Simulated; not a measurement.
The calculation used DFT PBE, scalar-relativistic, plane waves, PAW. Settings: cutoff 420 eV, Γ-centred meshes spaced at most about 0.3 Å⁻¹, and about 0.25 Å⁻¹ or finer for metals (2π included), Gaussian smearing. No spin polarisation.

All energies are static (0 K, no zero-point motion).

Task: Order these relaxed structures of CuSn3 by energy, lowest first, with the energy over the lowest of them.
A.

```
Cu Sn
1.0
     5.12475    0.00000    0.00000
     0.00000    5.12475    0.00000
     0.00000    0.00000    5.12475
Cu Sn
1 3
Direct
  0.00000 0.00000 0.00000
  0.50000 0.00000 0.00000
  0.00000 0.50000 0.00000
  0.00000 0.00000 0.50000
```

B.

```
Cu Sn
1.0
     4.78003    0.00000    0.00000
     0.00000    4.78003    0.00000
     0.00000    0.00000    5.24200
Cu Sn
1 3
Direct
  0.50000 0.50000 0.50000
  0.00000 0.00000 0.00000
  0.50000 0.00000 0.33430
  0.00000 0.50000 0.66570
```

Result: B (0 meV/atom), A (221 meV/atom). Forms: B P-4m2; A ReO3 type, Pm-3m. Counting all near atoms (those within 1.25 times the shortest distance at each site; a plus sign parts nearer from farther groups; a slash parts the counts of unlike sites): B has Cu 4, Sn 2+2/4; A has Cu 6, Sn 2. Both come from invented guesses. The lowest form computed isn't among them: it has space group P4/mmm (No. 123), 23.4 Å³/atom and lies 119 meV/atom below the best shown. Even the lowest of the cells shown lies +0.23 eV/atom against the elements.

Cells relaxed within their symmetry can be saddle points. Some candidate types were left out of the draw beforehand, so a known form may be missing.
